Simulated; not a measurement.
Mg started on a Ga site in wurtzite GaN, 96 atoms, charge −2

All numbers come from an electronic-structure code (PAW, plane waves, no spin–orbit coupling) at the single k point (¼, ¼, ¼) without its symmetry partners. The atoms were relaxed with PBEsol in a fixed cell; other functionals are single points on those atoms unless said otherwise. The valence top and gap of the host come from its small cell on a dense mesh, with the band extrema sought between the mesh points, lined up by the mean potential, PBEsol gap 1.87 eV, r²SCAN gap 2.35 eV. The charge correction uses an assumed dielectric constant of 9.5.

Relaxed structure:

```xyz
96
Lattice="9.5482 0.0000 0.0000 0.0000 11.0254 0.0000 0.0000 0.0000 10.3712" Properties=species:S:1:pos:R:3 pbc="T T T"
Ga    1.5926    0.9178    2.5973
Ga    1.5934    0.9205    7.7753
Ga    0.0014    3.6800    2.6002
Ga    0.0018    3.6774    7.7730
Ga    4.7753    0.9178    2.5956
Ga    4.7759    0.9207    7.7703
Ga    3.1755    3.6678    2.6049
Ga    3.1976    3.6809    7.7819
Ga    1.5951    6.4280    2.5953
Ga    1.5972    6.4273    7.7710
Ga    0.0018    9.1834    2.5937
Ga    0.0018    9.1833    7.7785
Ga    7.9586    0.9179    2.5974
Ga    7.9584    0.9202    7.7753
Ga    6.3752    3.6680    2.6046
Ga    6.3542    3.6807    7.7820
Ga    4.7759    6.4410    2.6038
Ga    4.7760    6.4160    7.7814
Ga    3.1820    9.1859    2.5965
Ga    3.1847    9.1850    7.7751
Ga    7.9565    6.4281    2.5953
Ga    7.9552    6.4276    7.7706
Ga    6.3696    9.1858    2.5961
Ga    6.3670    9.1851    7.7749
Ga    0.0034    1.8430    5.1782
Ga    0.0037    1.8387    0.0013
Ga    3.1749    1.8444    5.1756
Ga    3.1855    1.8341    0.0004
Ga    1.6046    4.5789    5.1773
Ga    1.5940    4.5919    0.0002
Ga    0.0040    7.3378    5.1832
Ga    0.0041    7.3447   10.3702
Ga    6.3795    1.8437    5.1758
Ga    6.3703    1.8340    0.0005
Ga    4.7777    4.5925    0.0024
Ga    3.1991    7.3560    5.1765
Ga    3.1855    7.3511    0.0005
Ga    1.5870   10.1043    5.1866
Ga    1.5942   10.1059   10.3712
Ga    7.9505    4.5792    5.1773
Ga    7.9617    4.5917   10.3711
Ga    6.3567    7.3563    5.1763
Ga    6.3707    7.3509   10.3712
Ga    4.7775   10.1094    5.1800
Ga    4.7780   10.1069   10.3709
Ga    7.9683   10.1041    5.1865
Ga    7.9619   10.1059   10.3711
N     0.0016    1.8394    1.9534
N     0.0019    1.8375    7.1349
N     3.1837    1.8261    1.9456
N     3.1820    1.8346    7.1378
N     1.5878    4.5966    1.9446
N     1.5940    4.5911    7.1387
N     0.0019    7.3479    1.9510
N     0.0024    7.3480    7.1374
N     6.3676    1.8261    1.9458
N     6.3703    1.8344    7.1376
N     4.7754    4.5929    1.9585
N     4.7762    4.5930    7.2148
N     3.1771    7.3542    1.9458
N     3.1852    7.3525    7.1378
N     1.5904   10.1054    1.9507
N     1.5905   10.1052    7.1406
N     7.9635    4.5966    1.9444
N     7.9584    4.5914    7.1388
N     6.3749    7.3542    1.9452
N     6.3673    7.3526    7.1379
N     4.7759   10.1024    1.9522
N     4.7760   10.1050    7.1356
N     7.9617   10.1055    1.9507
N     7.9618   10.1049    7.1404
N     1.5825    0.9026    4.5463
N     1.5918    0.9163    9.7292
N     0.0029    3.6792    4.5476
N     0.0038    3.6731    9.7270
N     4.7769    0.9181    4.5463
N     4.7780    0.9167    9.7258
N     3.1171    3.6293    4.5162
N     3.1797    3.6687    9.7444
N     1.5975    6.4304    4.5465
N     1.5954    6.4306    9.7260
N     0.0037    9.1753    4.5455
N     0.0040    9.1840    9.7313
N     7.9722    0.9028    4.5464
N     7.9639    0.9162    9.7292
N     6.4387    3.6285    4.5155
N     6.3757    3.6686    9.7443
N     4.7779    6.5201    4.5159
N     4.7778    6.4396    9.7440
N     3.1755    9.2047    4.5464
N     3.1857    9.1904    9.7290
N     7.9583    6.4309    4.5467
N     7.9609    6.4304    9.7255
N     6.3794    9.2051    4.5461
N     6.3703    9.1904    9.7289
Mg    4.7772    4.5942    5.1688
```

Chemical potentials μ are those of reference phases of the elements at zero temperature by the same functional (the usual solids, diamond for C, grey Sn, and the molecules H2, N2, O2, F2, Cl2, Br2 and S8).

| functional | E(defect) − E(host) − Σ nμ + q·E_VBM (eV) | monopole (eV) | alignment (eV) | formation energy at E_F = VBM (eV) | moment (μB) | wall time, shared host |
| --- | --- | --- | --- | --- | --- | --- |
| PBEsol | 3.95 | 0.83 | -0.03 | 4.75 | 0.0 | 7.2 s on NVIDIA H100 (relaxation) |

Q: Estimate the formation energy and moment that r²SCAN gives on these atoms.

A: 5.24 eV at E_F = VBM (4.44 eV before the monopole term 0.83 eV and the alignment -0.03 eV), moment 0.6 μB.

r²SCAN one-electron levels near the gap (the ten most localised at most), from the host's valence top, not corrected for the charge's images:

```tsv
level (eV)	spin	filling	atoms sharing it	element of the atom with most weight
-0.24	up	1.00	44.7	spread
-0.23	down	1.00	44.7	spread
-0.15	up	1.00	40.6	spread
-0.14	down	1.00	40.8	spread
```

The charge may sit partly in a band of the host, at the cell's one k point and not at the band edge; then the formation energy is too high and the charge correction doesn't apply as it stands.

All elements are taken at their own reference at once; growth conditions shift these energies, within the limits that competing phases set.

One k point and a cell of this size can leave errors of several tenths of an eV in such numbers.
